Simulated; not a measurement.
# 17O NMR of the central transition in BeH2O2

Cell: an entry of the Crystallography Open Database (COD), ions relaxed with PBE at fixed cell.

```cif
data_BeH2O2
_symmetry_space_group_name_H-M 'P2_12_12_1'
_symmetry_Int_Tables_number 19
_cell_length_a 4.5336
_cell_length_b 4.6255
_cell_length_c 7.0384
_cell_angle_alpha 90.000
_cell_angle_beta 90.000
_cell_angle_gamma 90.000
loop_
_atom_site_label
_atom_site_type_symbol
_atom_site_symmetry_multiplicity
_atom_site_Wyckoff_symbol
_atom_site_fract_x
_atom_site_fract_y
_atom_site_fract_z
Be Be 4 a 0.0426 0.6927 0.6260
H5 H 4 a 0.2764 0.0904 0.5790
H9 H 4 a 0.3532 0.4114 0.7852
O13 O 4 a 0.1715 0.1139 0.0563
O17 O 4 a 0.1562 0.3945 0.7260
```

One atom of each set is listed.

Method: Kohn–Sham DFT, PBE, plane waves and PAW (field gradients read without the response of the frozen cores, which leaves them typically 4 to 6 % off), scalar-relativistic, 420 eV cutoff, Γ-centred 5×5×3 k-points, Fermi–Dirac smearing 0.02 eV.

17O has I = 5/2 and Q = -25.58 mb (Pyykkö 2018); at 9.4 T its Larmor frequency is ν₀ = 54.3 MHz. Only the quadrupole interaction is simulated: positions count from each site's isotropic chemical shift, and shift anisotropy, dipolar and J coupling are left out.

Q: Give C_Q, η, the quadrupolar product P_Q = |C_Q|(1 + η²/3)^½, the second-order isotropic shift and the breadth of the pattern (static powder) for each O site.

A: 

```csv
site,first shell,C_Q (MHz),η,P_Q (MHz),δ_QIS (ppm),breadth (kHz)
O13,"1 H at 0.99 Å, 2 Be at 1.65 Å; also 1 H at 1.83 Å",-6.34,0.53,6.63,-89.6,34.3
O17,"1 H at 0.99 Å, 2 Be at 1.63–1.66 Å; also 1 H at 1.83 Å",-6.26,0.50,6.52,-86.6,32.8
```

δ_QIS = −(ν_Q²/30ν₀²)[I(I+1) − 3/4](1 + η²/3) × 10⁶ ppm with ν_Q = 3|C_Q|/[2I(2I−1)]; it falls as 1/B₀² in ppm, and the breadth as 1/B₀ in kHz.

At O13 and O17 V_zz points along its shortest bond, to H (within 4°) in each case.

Timing: a run of the calculation behind this (20 atoms in its input) took 20 s (wall time) on one thread of Arm Neoverse V1. Command: `dft run input.yaml --threads 1 --pin off --max-ram 2560MiB --backend cpu --events-out ev --progress --plain --runs-dir out`. The host was shared, so the time is rough. The program was a development build.
